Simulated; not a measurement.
# GaSb: gaps at several levels of theory, part 1 of 2

Aim: the gap, band edges and levels at named points of GaSb.

Program: an electronic-structure code. Level of theory: DFT PBEsol, scalar-relativistic, plane waves, PAW. These are calculated values, not measurements.

That is the level of the relaxation; later steps name their own.

**What was measured.**

Gallium antimonide (GaSb), zinc-blende phase

Gallium antimonide is a III-V semiconductor that crystallises in the cubic zinc-blende (sphalerite) structure, space group F-43m. The values below are for bulk crystals and come from reference works, so they suit a general comparison better than a fine test.

The cubic lattice parameter is 6.0954 Å at room temperature [5]. The mass density is 5.61 g cm⁻³ [9], in keeping with that cell. X-ray diffraction gives a linear thermal expansion coefficient of (7.75 ± 0.5) × 10⁻⁶ /K near room temperature [1]. Under pressure at room temperature, the sphalerite phase transforms to a white-tin structure at 7.65 GPa [14], though reported pressures vary between studies.

Two values are given for each room-temperature elastic constant: 88.34 and 88.5 GPa for C11, 40.23 and 40.4 GPa for C12, and 43.2 and 43.22 GPa for C44 [7]. The members of each pair differ by less than one per cent. The Debye temperature is 265 K [5].

Raman scattering at room temperature, on material of natural isotopic composition, places the zone-centre TO mode at 223.6 cm⁻¹ and the LO mode at 232.6 cm⁻¹ [2]. Another compiled LO energy, 29.8 meV at room temperature [4], lies about 8 cm⁻¹ above the Raman value. The static relative permittivity is 15.7 [6] and the high-frequency dielectric constant 14.44 [7], both at room temperature. Another compilation recommends 13.8 for the high-frequency constant, so the ratio of the two constants cannot decide between the LO energies. The Raman value, a direct measurement of the zone-centre mode, is to be preferred.

The band gap is 0.73 eV at room temperature [3], and the electron effective mass at the conduction band minimum is 0.042 m0 [8]. Electroreflectance gives a spin-orbit splitting of 756 ± 15 meV for the valence band top at Γ, measured at 10 K [1], and 430 ± 10 meV for the valence band at L [1]. The splitting at Γ is about as large as the gap itself. It raises the valence band top by about a third of its size, so a calculation without spin-orbit coupling should be compared with a gap roughly 0.25 eV wider than the measured one.

Reflectivity at 297 K shows the E1 peak at 2.02 eV and the E2 peak at 4.3 eV [11]. Such peak positions need not coincide with critical-point energies fitted to a dielectric function. Spectroscopic ellipsometry at room temperature gives a real refractive index of 4.388 at 1.5 eV, 5.239 at 2.0 eV, 4.312 at 2.5 eV, 3.785 at 3.5 eV and 3.450 at 4.0 eV [12]. The index then drops steeply to 1.586 at 4.5 eV, and continues through 1.369 at 5.0 eV and 1.212 at 5.5 eV to 0.935 at 6.0 eV [12].

The enthalpy of formation from the elements at 298 K is −41.86 kJ/mol, and the standard entropy at the same temperature is 77.36 J/(mol K) [13]. The heat capacity at constant pressure is 11.60 cal/(K mol) at 298.15 K [10].

Sources

[1] a printed reference work, on lattice and electronic properties of gallium compounds
[2] a printed reference work, on zone-centre phonons in semiconductors and insulators
[3] a printed reference work, on III-V semiconductor compounds and epitaxial growth
[4] a printed reference work, on band and phonon properties of III-V semiconductors
[5] a printed reference work, on physico-chemical properties of semiconductors by crystal structure
[6] a printed reference work, on semiconductor lattice properties for microwave transistors
[7] a printed reference work, on physical properties of gallium antimonide semiconductor
[8] a printed reference work, on semiconductor band gaps, effective masses and alloying
[9] a printed reference work, on properties of III-V compound semiconductors
[10] a printed reference work, on standard thermochemical properties of inorganic compounds
[11] a printed reference work, on reflectivity peaks and spin-orbit splittings of zinc-blende semiconductors
[12] a printed reference work, on physical properties of gallium antimonide and indium nitride
[13] a printed reference work, on standard thermodynamic data of elements and compounds
[14] a printed reference work, on physical properties of gallium arsenide and gallium antimonide

Compared below:

A printed reference work, data compilation reports, for a bulk crystal of GaSb at 4.2 K: band gap 0.811 eV (direct).

A printed reference work, monograph reports, for a bulk crystal of GaSb at 300 K: lattice constant a 6.09612 Å.

How close the calculation comes is told below.

## 1. The starting structure

The structure is cubic, space group F-43m (No. 216). The conventional cell has a = 6.118 Å, b = 6.118 Å, c = 6.118 Å, α = 90.00°, β = 90.00°, γ = 90.00°. Ga (site symmetry -43m) is surrounded by 4 Sb at 2.65 Å. Sb (site symmetry -43m) is surrounded by 4 Ga at 2.65 Å.

Coordinates:

```cif
data_structure
_symmetry_space_group_name_H-M 'F-43m'
_symmetry_Int_Tables_number 216
_cell_length_a 6.1180
_cell_length_b 6.1180
_cell_length_c 6.1180
_cell_angle_alpha 90.000
_cell_angle_beta 90.000
_cell_angle_gamma 90.000
_cell_volume 229.00
loop_
_atom_site_label
_atom_site_type_symbol
_atom_site_symmetry_multiplicity
_atom_site_Wyckoff_symbol
_atom_site_fract_x
_atom_site_fract_y
_atom_site_fract_z
_atom_site_occupancy
Ga1 Ga 4 a 0.00000 0.00000 0.00000 1
Sb1 Sb 4 d 0.25000 0.25000 0.75000 1
```

## 2. A first look at the start

Input file input.yaml:

```yaml
crystal:
  lattice:
    - [0.0, 3.059, 3.059]
    - [3.059, 0.0, 3.059]
    - [3.059, 3.059, 0.0]
  atoms:
    - { symbol: Ga, position: [0.0, 0.0, 0.0] }
    - { symbol: Sb, position: [0.25, 0.25, 0.25] }
basis:
  ecutwfc: 420
kpoints:
  mp_grid: { grid: [6, 6, 6] }
hamiltonian:
  xc: pbesol
scf:
  occupations: { method: gaussian, width: 0.1 }
output:
  forces: true
  stress: true
  eigenvalues: true
```

On the command line:

```bash
dft run input.yaml --threads 2 --pin off --max-ram 5120MiB --backend cpu --events-out ev --progress --plain --runs-dir out
```

Standard output, cut to the lines that bear on the results:

```text
[...]
SCF converged after 6 iterations
Free energy (F): -10151.501991 eV
[...]
E sigma→0 (E₀):  -10151.501578 eV
Entropy (-TS):   -0.000825 eV (-0.412 meV/atom)
Fermi energy:    7.614499 eV
[...]
--- Forces (eV/Å), atoms counted from 1 ---
  atom   1  Ga     0.00000000    -0.00000000     0.00000000
  atom   2  Sb    -0.00000000     0.00000000    -0.00000000
[...]
--- Stress (GPa, compression-positive) ---
       -0.082740       0.000000      -0.000000
        0.000000      -0.082740       0.000000
       -0.000000       0.000000      -0.082740
  P = ⅓ Tr σ = -0.0827 GPa (-0.827 kbar)
--- Band table (eV; the first three rows and the last of 16) ---
  k-point 0: bands = ["-21.1224", "-21.1224", "-21.1224", "-21.1021", "-21.1021", "-7.4315", "-7.4315", "-7.4315", "-7.3819", "-7.3819", "-3.9324", "7.5489", "7.5721", "7.5721", "7.5721", "10.3366", "10.3366", "10.3366"]
[...]
```

Wall time 1.3 s (2 threads of Intel Xeon Platinum 8259CL at 2.50GHz (Skylake/Cascade Lake), shared host); peak memory 0.36 GiB.

From the probe: pressure -0.1 GPa, largest force 0.00 eV/Å, gap on this mesh none (metal). By this gap the next run takes a mesh of 12×12×12.

## 3. Full relaxation

Changes to input.yaml since step 2:

```diff
@@ -11,3 +11,3 @@
 kpoints:
-  mp_grid: { grid: [6, 6, 6] }
+  mp_grid: { grid: [12, 12, 12] }
 hamiltonian:
@@ -20 +20,10 @@
   eigenvalues: true
+  write_density: true
+  write_potential: true
+  elf: true
+  volumetric_format: npy
+relax:
+  adjacent_minimum: "off"
+  f_tol: 0.005
+  max_steps: 80
+  cell: { stress_tol: 0.05 }
```

On the command line:

```bash
dft run input.yaml --threads 2 --pin off --max-ram 5120MiB --backend cpu --events-out ev --progress --plain --runs-dir out
```

Standard output:

```text
Warning: RAYON_NUM_THREADS=2 ignored (pool sized by the plan → 2); use --threads N
Engine: dft, x86_64-unknown-linux-gnu
Pseudopotentials: kind: paw
Pseudopotential: Ga, paw, valence charge 13, recommended cutoff 420 eV (normal), Ga.paw
Pseudopotential: Sb, paw, valence charge 15, recommended cutoff 420 eV (normal), Sb.paw
Functional definition: PBEsol
  exchange = pbesol_x
  correlation = pbesol_c
Crystal: 2 atoms, lattice volume = 57.249 Å³
Basis set: ecut = 420 eV, 1139 PW (Γ), exchange–correlation on 60×60×60 points (8 copies of the dense FFT grid, shifted against one another)
Bands: 18, of which v1, the nominal top of the filled ones, is band 14 counted from 1 (13 counted from 0)
Symmetry: 24 space group operations
Space group: F-43m (ITA 216), of the structure as read, at distance tolerance 3.9e-5 Å
k-points: 72 of 1728 (time reversal used)
Non-local potential: Ga, projectors of the file, l = 0: 2, l = 1: 2, l = 2: 3, l = 3: 1
Non-local potential: Sb, projectors of the file, l = 0: 2, l = 1: 2, l = 2: 2, l = 3: 2
PAW form: soft (Blöchl's): semilocal exchange-correlation on the pseudo side does not see the compensation charge
PAW frozen core: Ga, regenerated for the run's functional, and the local potential with it (the file was generated under x = pbe(κ = 0.804, μ = 0.2195149727645171), c = pbe(β = 0.06672455060314922))
PAW frozen core: Sb, regenerated for the run's functional, and the local potential with it (the file was generated under x = pbe(κ = 0.804, μ = 0.2195149727645171), c = pbe(β = 0.06672455060314922))
PAW one-centre angular grid: Ga, 590 points (default); XC on 64 Gauss nodes
PAW one-centre angular grid: Sb, 590 points (default); XC on 64 Gauss nodes
Initial density: superposition of atomic densities (neutral atoms: chi_scale 0, normalization atom), corrected by the library's trained network
Initial wavefunctions: pseudopotential atomic-orbital guess
Functional: x = pbesol(κ = 0.804, μ = 0.12345679012345678), c = pbesol(β = 0.046)
SCF iter   1: F=—  HF=-10151.537232 eV  |F-HF|=—  |Δ(HF+E_count)|=         —  Δρ=2.63e-3  dr2=5.28e-3  ethr=1.77e-3  ⟨swp⟩=5.8  Hψ=6459  notcnv=0
preconditioner: auto → none  [insulator: Δε(μ)=0.338 eV  Ē_g=14.503 eV  σ=0.100 eV  W_gap=0.77  n_scr=14 (ndim 8)  ℏωp=20.8 eV  f_vac=0.091  D(μ)=0.03/eV (n_scr^D=0)  ε∞_Penn≈3.1]
SCF iter   2: F=—  HF=-10151.534247 eV  |F-HF|=—  |Δ(HF+E_count)|=   2.99e-3  Δρ=1.14e-3  dr2=5.91e-4  ethr=1.89e-5  ⟨swp⟩=2.1  Hψ=2475  notcnv=0
SCF iter   3: F=—  HF=-10151.534410 eV  |F-HF|=—  |Δ(HF+E_count)|=   1.62e-4  Δρ=2.93e-4  dr2=4.43e-5  ethr=2.11e-6  ⟨swp⟩=2.7  Hψ=2195  notcnv=0
SCF iter   4: F=—  HF=-10151.534419 eV  |F-HF|=—  |Δ(HF+E_count)|=   8.98e-6  Δρ=1.83e-4  dr2=1.25e-5  ethr=1.58e-7  ⟨swp⟩=2.1  Hψ=1970  notcnv=0
SCF iter   5: F=—  HF=-10151.534416 eV  |F-HF|=—  |Δ(HF+E_count)|=   2.86e-6  Δρ=5.91e-5  dr2=1.19e-6  ethr=4.46e-8  ⟨swp⟩=2.0  Hψ=1940  notcnv=0
SCF iter   6: F=-10151.534416 eV  HF=-10151.534416 eV  |F-HF|=2.98e-8  |Δ(HF+E_count)|=   4.52e-7  Δρ=9.80e-6  dr2=3.81e-8  ethr=3.57e-10  ⟨swp⟩=7.0  Hψ=8626  notcnv=0
SCF 1 converged in 6 iterations: F = -10151.534416 eV  dr2 = 3.81e-8
relax step   1: F+E_penalty+E_count = -10151.53441614 eV  Δ(F+E_penalty+E_count) = +0.000e0 eV  max|allowed force component| = 1.619e-16 eV/Å  Δτ_max = 0.0000 Å  P = -0.169 GPa  Ω = 57.249 Å³  (6 SCF iters, dr2 threshold 1.00e-7 eV, accepted)
Crystal: 2 atoms, lattice volume = 57.000 Å³
Initial density: handed on by an earlier stage of this run
Initial wavefunctions: those handed on with the density
iter 1 solved again at ethr=6.27e-8 eV; its pass at ethr=3.10e-3 eV (dr2=1.76e-5 eV) is discarded
SCF iter   1: F=—  HF=-10151.534560 eV  |F-HF|=—  |Δ(HF+E_count)|=         —  Δρ=1.44e-4  dr2=1.38e-5  ethr=6.27e-8  ⟨swp⟩=3.4  Hψ=7898  notcnv=0
preconditioner: auto → none  [insulator: Δε(μ)=0.349 eV  Ē_g=14.545 eV  σ=0.100 eV  W_gap=0.75  n_scr=14 (ndim 8)  ℏωp=20.9 eV  f_vac=0.077  D(μ)=0.03/eV (n_scr^D=0)  ε∞_Penn≈3.1]
SCF iter   2: F=—  HF=-10151.534558 eV  |F-HF|=—  |Δ(HF+E_count)|=   1.96e-6  Δρ=6.54e-5  dr2=2.50e-6  ethr=4.93e-8  ⟨swp⟩=1.0  Hψ=1296  notcnv=0
SCF iter   3: F=—  HF=-10151.534559 eV  |F-HF|=—  |Δ(HF+E_count)|=   2.66e-7  Δρ=1.20e-5  dr2=1.15e-7  ethr=8.92e-9  ⟨swp⟩=2.0  Hψ=1585  notcnv=0
SCF iter   4: F=-10151.534559 eV  HF=-10151.534559 eV  |F-HF|=4.25e-9  |Δ(HF+E_count)|=   3.61e-8  Δρ=4.79e-6  dr2=1.04e-8  ethr=2.56e-10  ⟨swp⟩=9.3  Hψ=8949  notcnv=0
SCF 2 converged in 4 iterations: F = -10151.534559 eV  dr2 = 1.04e-8
relax step   2: F+E_penalty+E_count = -10151.53455855 eV  Δ(F+E_penalty+E_count) = -1.424e-4 eV  max|allowed force component| = 3.701e-17 eV/Å  Δτ_max = 0.0000 Å  P = +0.053 GPa  Ω = 57.000 Å³  energy of the carried Pulay correction = +5.165e-5 eV  (4 SCF iters, dr2 threshold 7.16e-8 eV, accepted)
Crystal: 2 atoms, lattice volume = 57.059 Å³
iter 1 solved again at ethr=3.99e-9 eV; its pass at ethr=3.10e-3 eV (dr2=1.12e-6 eV) is discarded
SCF iter   1: F=—  HF=-10151.534557 eV  |F-HF|=—  |Δ(HF+E_count)|=         —  Δρ=3.41e-5  dr2=8.47e-7  ethr=3.99e-9  ⟨swp⟩=3.3  Hψ=7831  notcnv=0
preconditioner: auto → none  [insulator: Δε(μ)=0.353 eV  Ē_g=14.539 eV  σ=0.100 eV  W_gap=0.78  n_scr=14 (ndim 8)  ℏωp=20.9 eV  f_vac=0.077  D(μ)=0.03/eV (n_scr^D=0)  ε∞_Penn≈3.1]
SCF iter   2: F=—  HF=-10151.534556 eV  |F-HF|=—  |Δ(HF+E_count)|=   9.30e-7  Δρ=1.55e-5  dr2=1.44e-7  ethr=3.03e-9  ⟨swp⟩=1.0  Hψ=1297  notcnv=0
SCF iter   3: F=—  HF=-10151.534556 eV  |F-HF|=—  |Δ(HF+E_count)|=   1.29e-8  Δρ=4.71e-6  dr2=1.39e-8  ethr=5.15e-10  ⟨swp⟩=2.0  Hψ=1945  notcnv=0
SCF iter   4: F=-10151.534556 eV  HF=-10151.534556 eV  |F-HF|=8.37e-11  |Δ(HF+E_count)|=   7.35e-9  Δρ=1.33e-6  dr2=7.53e-10  ethr=2.54e-11  ⟨swp⟩=7.8  Hψ=7359  notcnv=0
SCF 3 converged in 4 iterations: F = -10151.534556 eV  dr2 = 7.53e-10
relax step   3: F+E_penalty+E_count = -10151.53455603 eV  Δ(F+E_penalty+E_count) = +2.519e-6 eV  max|allowed force component| = 2.776e-17 eV/Å  Δτ_max = 0.0000 Å  P = -0.000 GPa  Ω = 57.059 Å³  energy of the carried Pulay correction = +3.929e-5 eV  (4 SCF iters, dr2 threshold 7.11e-9 eV, accepted)
Initial wavefunctions: pseudopotential atomic-orbital guess (no wavefunctions were taken with the density)
iter 1 solved again at ethr=5.04e-7 eV; its pass at ethr=3.10e-3 eV (dr2=1.41e-4 eV) is discarded
SCF iter   1: F=—  HF=-10151.534520 eV  |F-HF|=—  |Δ(HF+E_count)|=         —  Δρ=3.30e-6  dr2=1.89e-9  ethr=5.04e-7  ⟨swp⟩=2.7  Hψ=9530  notcnv=0
eigensolver tolerance schedule: the retry pair's looser diagonalisation over-reported the residual by 74578.33 of it (diagonalisation noise at an unbounded share of the residual, at the tolerance the schedule requests for it); recorded, not acted on — ethr = c·dr2/N_el stays at c = 1.0e-1
preconditioner: auto → none  [insulator: Δε(μ)=0.354 eV  Ē_g=14.540 eV  σ=0.100 eV  W_gap=0.78  n_scr=14 (ndim 8)  ℏωp=20.9 eV  f_vac=0.077  D(μ)=0.03/eV (n_scr^D=0)  ε∞_Penn≈3.1]
SCF iter   2: F=—  HF=-10151.534519 eV  |F-HF|=—  |Δ(HF+E_count)|=   5.29e-7  Δρ=2.07e-6  dr2=1.08e-9  ethr=6.75e-12  ⟨swp⟩=3.9  Hψ=3566  notcnv=0
SCF iter   3: F=—  HF=-10151.534519 eV  |F-HF|=—  |Δ(HF+E_count)|=  4.87e-10  Δρ=7.13e-7  dr2=3.30e-10  ethr=3.85e-12  ⟨swp⟩=3.0  Hψ=2308  notcnv=0
SCF iter   4: F=—  HF=-10151.534519 eV  |F-HF|=—  |Δ(HF+E_count)|=  5.46e-11  Δρ=1.66e-7  dr2=6.20e-12  ethr=1.00e-12  ⟨swp⟩=5.0  Hψ=6823  notcnv=0
SCF iter   5: F=-10151.534519 eV  HF=-10151.534519 eV  |F-HF|=3.64e-12  |Δ(HF+E_count)|=  3.64e-12  Δρ=8.43e-8  dr2=3.54e-12  ethr=1.00e-12  ⟨swp⟩=5.9  Hψ=5493  notcnv=0
SCF 4 converged in 5 iterations: F = -10151.534519 eV  dr2 = 3.54e-12
relax step   4: F+E_penalty+E_count = -10151.53451907 eV  Δ(F+E_penalty+E_count) = +3.697e-5 eV  max|allowed force component| = 4.626e-17 eV/Å  Δτ_max = 0.0000 Å  P = -0.000 GPa  Ω = 57.059 Å³  stress off target by 6.69e-5 GPa  SCF on the basis re-selected at this cell (its energy is not comparable with the rows above)  (5 SCF iters)
basis re-selected at this cell: Δ(F+E_penalty+E_count) = +3.697e-5 eV, ΔP = +0.000 GPa vs the last step (what re-selecting the basis moved, of the pressure what is left beyond the Pulay correction that the steps carried, after the strain that the cell walked since its last selection, with what the two solves' SCF thresholds leave and, on support functions, any second-order correction that the steps lacked; it is no measure of the basis error at this ecutwfc). This SCF's stress stands 6.69e-5 GPa from its target on what of the cell is left free (relax.cell.stress_tol is 5.00e-2 GPa) and its largest allowed force component is 4.63e-17 eV/Å (relax.f_tol is 5.00e-3 eV/Å): within both
SCF converged after 5 iterations
Free energy (F): -10151.534519 eV
Harris-Foulkes:  -10151.534519 eV  (|F-HF|=3.64e-12)
Internal energy: -10151.534390 eV  (E = F + TS)
E sigma→0 (E₀):  -10151.534454 eV
Entropy (-TS):   -0.000129 eV (-0.065 meV/atom)
Fermi energy:    7.662848 eV
--- Per-component energies (eV) ---
  E_band       = -263.562130
  E_kinetic    = 323.626175
  E_local      = -3912.273687  (includes V_loc(G=0)·N_el)
  E_nonlocal   = 790.172897
  E_hartree    = 1797.875615
  E_xc         = -205.842961
  E_vxc        = -154.537073  (∫ρ·V_xc dr)
  E_paw        = -6449.604683  (= ΣΔE_a)
  E_vpaw       = -906.301592  (= ΣTr[D̂ρ^β])
  E_aug_tail   = -0.000104  (compensation charges beyond the density's cutoff)
  E_ewald      = -2496.682478
  E_core_change = 1.194835  (= ΣΔE_core)
  E_smearing   = -0.000129  (= −TS)
  E_closure    = -0.000000  (closes the sum)
  Σ components = -10151.534519   (vs F -10151.534519, Δ=0.00e0)
--- Forces (eV/Å), atoms counted from 1 ---
  atom   1  Ga     0.00000000    -0.00000000    -0.00000000
  atom   2  Sb    -0.00000000    -0.00000000     0.00000000
  max |Σ_I F_I| component: 1.97e-17 eV/Å
--- Stress (GPa, compression-positive) ---
       -0.000067      -0.000000      -0.000000
        0.000000      -0.000067       0.000000
       -0.000000       0.000000      -0.000067
  P = ⅓ Tr σ = -0.0001 GPa (-0.001 kbar)
--- Band table (eV; the first three rows and the last of 72) ---
  k-point 0: bands = ["-21.1038", "-21.1038", "-21.1038", "-21.0832", "-21.0832", "-7.3955", "-7.3955", "-7.3955", "-7.3452", "-7.3452", "-3.9208", "7.6063", "7.6063", "7.6063", "7.6085", "10.3757", "10.3757", "10.3757"]
  k-point 1: bands = ["-21.1038", "-21.1036", "-21.1036", "-21.0831", "-21.0831", "-7.3975", "-7.3946", "-7.3946", "-7.3453", "-7.3453", "-3.8488", "6.2828", "7.4820", "7.4820", "8.4854", "10.5464", "10.5464", "10.6218"]
  k-point 2: bands = ["-21.1037", "-21.1031", "-21.1031", "-21.0830", "-21.0830", "-7.4030", "-7.3922", "-7.3922", "-7.3456", "-7.3456", "-3.6372", "4.8825", "7.2015", "7.2015", "8.5885", "10.9203", "10.9203", "11.5222"]
  k-point 71: bands = ["-21.1031", "-21.1015", "-21.0977", "-21.0837", "-21.0812", "-7.4366", "-7.3767", "-7.3718", "-7.3512", "-7.3460", "-1.4148", "0.9178", "4.2223", "4.4440", "11.2829", "11.8610", "11.9868", "12.3139"]
--- Relaxed structure (3 steps of the walk, 3 accepted, 1 SCFs on fresh bases) ---
  F+E_penalty+E_count = -10151.53451907 eV   max|allowed force component| = 4.626e-17 eV/Å   (the final SCF, on the basis selected at the relaxed cell)
  cell:  # Å, volume = 57.0592 Å³
    - [-1.9314644612194846e-33, 3.055614284663046, 3.055614284663046]
    - [3.055614284663046, 7.393066358979445e-33, 3.055614284663046]
    - [3.055614284663046, 3.055614284663046, 8.967854777896239e-33]
  atoms:
    - { symbol: Ga, position: [-1.3536284342702048e-33, 1.3851081652997443e-33, 1.720891962948167e-33] }
    - { symbol: Sb, position: [0.24999999999999997, 0.24999999999999997, 0.24999999999999997] }
```

It took 27 s on 2 threads of Intel Xeon Platinum 8259CL at 2.50GHz (Skylake/Cascade Lake), shared host; peak memory 0.48 GiB.

Step by step:

| step | E - E(step 1) (eV/cell) | largest force component (eV/Å) | pressure (GPa) | volume (Å³) |
| --- | --- | --- | --- | --- |
| 1 | 0.0000 | 0.0000 | -0.17 | 57.25 |
| 2 | -0.0001 | 0.0000 | 0.05 | 57.00 |
| 3 | -0.0001 | 0.0000 | 0.00 | 57.06 |
| 4 | -0.0001 | 0.0000 | 0.00 | 57.06 |

Step 1 is the start. Step 4 repeats the geometry before it on a plane-wave basis chosen anew for that cell, so its energy need not be comparable with the rows above.

Lengths and angles in the start's conventional setting:

|  | before | after | change |
| --- | --- | --- | --- |
| a (Å) | 6.118 | 6.111 | -0.1 % |
| b (Å) | 6.118 | 6.111 | -0.1 % |
| c (Å) | 6.118 | 6.111 | -0.1 % |
| volume (Å³/atom) | 28.62 | 28.53 | -0.3 % |
| shortest distance (Å) | 2.649 | 2.646 | -0.1 % |
| space group (0.01 Å) | F-43m | F-43m | same |

The run keeps the 24 symmetry operations of the start, so it could not have lowered the symmetry.

Axes a, b and c in the maps are those of this run's conventional cell (a, b, c = 6.111, 6.111, 6.111 Å).

Density in a lattice plane of the grid's cell (edges 6.11 and 6.11 Å, at 0.000 of the third edge), which holds Ga.

Ten even steps from '0' (0.02 e/Å³) to '9' (52.25 e/Å³):
```
320000000000000000000002
000000000000000000000000
000000000000000000000000
000000000000000000000000
000000000000000000000000
000000000000000000000000
000000000000000000000000
000000000000000000000000
000000000002320000000000
000000000015951000000000
000000000002320000000000
000000000000000000000000
000000000000000000000000
000000000000000000000000
000000000000000000000000
000000000000000000000000
000000000000000000000000
000000000000000000000000
320000000000000000000002
951000000000000000000015
```
Columns run along the first of these edges and rows up along the second, over one cell in 24 and 20 even steps from the bottom left corner. Atoms in the plane (fractional): Ga at (0.00, 0.00), Ga at (0.50, 0.50).

ELF in the same plane.

Ten even steps from '0' (0.01) to '9' (0.51):
```
002557531000000013575520
234578753110001135787543
556899875321112357899765
667999987543234578999976
556889998865556889998865
234578999976667999987543
112357899865556799875321
001135787543234578753110
000013575520002557531000
000012565410901456521000
000013575520002557531000
001135787543234578753110
112357899765556899875321
234578999976667999987543
556889998865556889998865
667999987543234578999976
556799875321112357899865
234578753110001135787543
002557531000000013575520
901456521000000012565410
```
Columns run along the first of these edges and rows up along the second, over one cell in 24 and 20 even steps from the bottom left corner. Atoms in the plane (fractional): Ga at (0.00, 0.00), Ga at (0.50, 0.50).

Both are smooth fields of the valence electrons: close to the nuclei they are not physical.

Maxima of ELF outside the ion cores: 0.70 on the Sb–Ga line, 1.4 Å from Sb.

(Continued in part 2 of 2.)
